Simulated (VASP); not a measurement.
# CsI in VASP: one cell, several levels of theory

An exercise on one series of results from a longer session: the logs are not shown, and one member is left open.

Code: VASP 6.6.1. PAW datasets, plane waves. The cell comes from a prototype generator: it can be a known phase or a hypothetical one. Spin polarisation is off.

### The structure to begin with

The cell comes from an earlier relaxation with r2SCAN in another program.

Space group Fm-3m (No. 225), cubic; a = 7.786 Å in the conventional setting, 59.01 Å³ an atom. Around Cs lie 6 I at 3.89 Å; around I lie 6 Cs at 3.89 Å.

Coordinates:

```xyz
2
Lattice="0.0000 3.8932 3.8932 3.8932 0.0000 3.8932 3.8932 3.8932 0.0000" Properties=species:S:1:pos:R:3 pbc="T T T"
Cs    0.0000    0.0000    0.0000
I     3.8932    3.8932    3.8932
```

Set-up of the first run:

INCAR reads:

```
ENCUT = 520.000000
SIGMA = 0.020000
EDIFF = 1.00e-07
GGA = PE
PREC = Accurate
IBRION = -1
ISIF = 2
ISMEAR = -1
NBANDS = 15
NELM = 120
NSW = 0
LASPH = .TRUE.
LCHARG = .TRUE.
LELF = .TRUE.
LWAVE = .FALSE.
LREAL = .FALSE.
```

KPOINTS reads:

```
KPOINTS created by Atomic Simulation Environment
0
Gamma
6 6 6
0 0 0
```

KPOINTS_OPT reads:

```
special points
6
Reciprocal
0.0000000000 0.0000000000 0.0000000000 1
0.5000000000 0.0000000000 0.5000000000 1
0.5000000000 0.2500000000 0.7500000000 1
0.3750000000 0.3750000000 0.7500000000 1
0.5000000000 0.5000000000 0.5000000000 1
0.6250000000 0.2500000000 0.6250000000 1
```

POSCAR reads:

```
Cs I
 1.0000000000000000
     0.0000000000000000    3.8932108409122783    3.8932108409122783
     3.8932108409122783   -0.0000000000000000    3.8932108409122783
     3.8932108409122783    3.8932108409122783   -0.0000000000000000
 Cs  I
   1   1
Cartesian
  0.0000000000000000 -0.0000000000000000 -0.0000000000000000
  3.8932108409122783  3.8932108409122783  3.8932108409122783
```

The run uses the recommended PBE PAW datasets (16 valence electrons a neutral cell).

Run with:

```
mpirun -np 1 vasp_std
```

Among the steps run: PBE; r2SCAN at this geometry; LDA at this geometry; Single point with PBEsol; PBE+SOC at this geometry.

One of the session's tables, all rows but one given; the rest of the session is left out.

```
  level  gap (eV)  pressure (GPa)
    PBE      3.91            0.25
 r2SCAN      4.46            0.02
    LDA      3.56           -1.20
 PBEsol         ?               ?
PBE+SOC      3.60            0.25
```

**Question.** Estimate the row for PBEsol.

**Answer.** gap (eV): 3.79; pressure (GPa): -0.47. In the column «gap (eV)» it lies between PBE+SOC (3.60) and PBE (3.91).

The gap runs from 3.56 eV (LDA) to 4.46 eV (r2SCAN).

Run times: 5 timed runs behind this (inputs of 2 atoms) took 41 s to 4 min of wall time each (median 49 s), on one MPI rank of Intel Xeon Platinum 8488C. For example: LDA single point, 41 s; PBE single point, 45 s; PBEsol single point, 49 s; r2SCAN single point, 2.4 min. Launch command of the longest: `mpirun -np 1 vasp_ncl`. This isn't a like-for-like benchmark. The hosts were shared with other jobs.
